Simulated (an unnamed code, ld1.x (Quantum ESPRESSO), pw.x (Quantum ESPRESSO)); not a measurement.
## carbon: does the TM potential hold in the solid?

| Property | Result |
| --- | --- |
| Element | carbon |
| Generator | ld1.x (Quantum ESPRESSO) 7.5 |
| Type | norm-conserving Troullier–Martins (Kleinman–Bylander form) |
| Functional | LDA (PW92) |
| Relativity | scalar-relativistic |
| Frozen core | [He] |
| Valence charge | 4 |
| Reference configuration | 2s2 2p2 |
| Partial waves | 2s (bound): rc 1.15 bohr; 2p (bound): rc 1.75 bohr; 3d channel at 0.5 Ry: rc 1.70 bohr |
| Local potential | all-electron potential smoothed inside 1.45 bohr (lloc = -1) |
| Core correction | none |

Atomic tests: cutoffs needed: 40 Ry and 90 Ry (the cutoffs (Ry, on a coarse ladder) from which the occupation-weighted sum of valence levels, in a spherical-Bessel basis at the reference potential, stays within 10 and 1 mRy of its value at 400 Ry); ghost test: no extra level below or beside the all-electron valence levels (s, p, d, f tested) (spherical-Bessel basis up to 400 Ry, 20 bohr box); largest excitation error: +518 meV (all-electron minus pseudo) for 2s1 2p0, out of 7 test configurations.

Crystal test: fcc C in pw.x 7.5, no spin, 18³ k-points, Fermi–Dirac smearing 0.01 Ry, cutoffs 110/440 Ry. The lattice is a test structure that the element need not adopt, and mesh and smearing are coarse.

pw.x input:

```
&control
  calculation='scf', prefix='x', pseudo_dir='./', outdir='./tmp', tstress=.true., disk_io='none'
/
&system
  ibrav=0, nat=1, ntyp=1, ecutwfc=110, ecutrho=440, nbnd=9,
  occupations='smearing', smearing='fd', degauss=0.01
/
&electrons
  conv_thr=1e-09, mixing_beta=0.4, electron_maxstep=70
/
ATOMIC_SPECIES
C 1.0 C.UPF
CELL_PARAMETERS angstrom
  0.00000000 1.51973911 1.51973911
  1.51973911 0.00000000 1.51973911
  1.51973911 1.51973911 0.00000000
ATOMIC_POSITIONS crystal
C 0.0000 0.0000 0.0000
K_POINTS automatic
18 18 18 0 0 0
```

```bash
pw.x < C.scf.in > C.scf.out
```

Task: How does the run end?

Result: It converges; the pressure is -3.33 GPa against -3.87 GPa from all-electron LAPW.  The log shows:

```
Message from routine setup:
     using ibrav=0 with symmetry is DISCOURAGED, use correct ibrav instead
     lattice parameter (alat)  =       4.0615  a.u.
     unit-cell volume          =      47.3733 (a.u.)^3
     number of electrons       =         4.00
     number of Kohn-Sham states=            9
     kinetic-energy cutoff     =     110.0000  Ry
     charge density cutoff     =     440.0000  Ry
     scf convergence threshold =      1.0E-09
     Exchange-correlation= PW
     number of k points=   195  Fermi-Dirac smearing, width (Ry)=  0.0100
     iteration #  1     ecut=   110.00 Ry     beta= 0.40
     total energy              =     -11.07641432 Ry
     estimated scf accuracy    <       0.00050781 Ry
     iteration #  2     ecut=   110.00 Ry     beta= 0.40
     total energy              =     -11.07639936 Ry
     estimated scf accuracy    <       0.00016397 Ry
     iteration #  3     ecut=   110.00 Ry     beta= 0.40
     total energy              =     -11.07640428 Ry
     estimated scf accuracy    <       0.00000192 Ry
     iteration #  4     ecut=   110.00 Ry     beta= 0.40
     the Fermi energy is    10.9537 ev
!    total energy              =     -11.07640438 Ry
     estimated scf accuracy    <          5.9E-10 Ry
     smearing contrib. (-TS)   =      -0.00172526 Ry
     The total energy is F=E-TS. E is the sum of the following terms:
     one-electron contribution =       4.53026196 Ry
     hartree contribution      =       0.36285046 Ry
     xc contribution           =      -3.19610193 Ry
     ewald contribution        =     -12.77168961 Ry
     convergence has been achieved in   4 iterations
          total   stress  (Ry/bohr**3)                   (kbar)     P=      -33.30
     Message from routine punch:
     Nothing written, as per user request (disk_io='none')
```

Run time: one of the runs behind this took 1.7 s on one thread of Arm Neoverse V1. The machine was shared with other jobs, which can slow a run.
